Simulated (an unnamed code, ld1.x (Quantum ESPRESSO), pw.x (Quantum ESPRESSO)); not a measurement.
Equation-of-state test of one ultrasoft potential (oxygen)

```
Element                 : oxygen (O)
Generator               : ld1.x (Quantum ESPRESSO) 7.5
Type                    : ultrasoft
Functional              : LDA (PW92)
Relativity              : scalar-relativistic
Frozen core             : [He]
Valence charge          : 6
Reference configuration : 2s2 2p4
Partial waves           : 2s (bound): rcut 0.55, rcutus 0.70 bohr; 2s channel at 0.85 Ry: rcut 0.55, rcutus 0.70 bohr; 2p (bound): rcut 1.15, rcutus 1.60 bohr; 2p channel at 0.25 Ry: rcut 1.15, rcutus 1.60 bohr; 3d channel at 0.05 Ry: rcut 1.15, rcutus 1.55 bohr
Local potential         : all-electron potential smoothed inside 0.65 bohr (lloc = -1)
Core correction         : none
Augmentation charge     : built from norm-conserving waves at rcut, not smoothed further
```

Atomic tests: largest excitation error: +1077 meV (all-electron minus pseudo) for 2s2 2p0, out of 7 test configurations; lowest eigenvalue of the overlap operator: -11.81 (d channel); it is negative, so in a basis up to 400 Ry S is not positive definite.

Crystal test: fcc O in pw.x 7.5, no spin, 18³ k-points, Fermi–Dirac smearing 0.01 Ry, cutoffs 110/880 Ry. The lattice is a test structure that the element need not adopt, and mesh and smearing are coarse. Spin polarisation is left out.

pw.x input:

```
&control
  calculation='scf', prefix='x', pseudo_dir='./', outdir='./tmp', tstress=.true., disk_io='none'
/
&system
  ibrav=0, nat=1, ntyp=1, ecutwfc=110, ecutrho=880, nbnd=10,
  occupations='smearing', smearing='fd', degauss=0.01
/
&electrons
  conv_thr=1e-09, mixing_beta=0.4, electron_maxstep=70
/
ATOMIC_SPECIES
O 1.0 O.UPF
CELL_PARAMETERS angstrom
  0.00000000 1.53354072 1.53354072
  1.53354072 0.00000000 1.53354072
  1.53354072 1.53354072 0.00000000
ATOMIC_POSITIONS crystal
O 0.0000 0.0000 0.0000
K_POINTS automatic
18 18 18 0 0 0
```

```bash
pw.x < O.scf.in > O.scf.out
```

Question: How does the run end?

Answer: Failed (cdiaghg: S matrix not positive definite). The atomic test gives a lowest overlap eigenvalue of -11.81 in the d channel. The ghost test of this file was not conclusive. Its overlap operator is not positive definite. The log shows:

```
Message from routine setup:
     using ibrav=0 with symmetry is DISCOURAGED, use correct ibrav instead
     lattice parameter (alat)  =       4.0984  a.u.
     unit-cell volume          =      48.6757 (a.u.)^3
     number of electrons       =         6.00
     number of Kohn-Sham states=           10
     kinetic-energy cutoff     =     110.0000  Ry
     charge density cutoff     =     880.0000  Ry
     scf convergence threshold =      1.0E-09
     Exchange-correlation= PW
     number of k points=   195  Fermi-Dirac smearing, width (Ry)=  0.0100
     iteration #  1     ecut=   110.00 Ry     beta= 0.40
     Error in routine cdiaghg (38):
     S matrix not positive definite
```
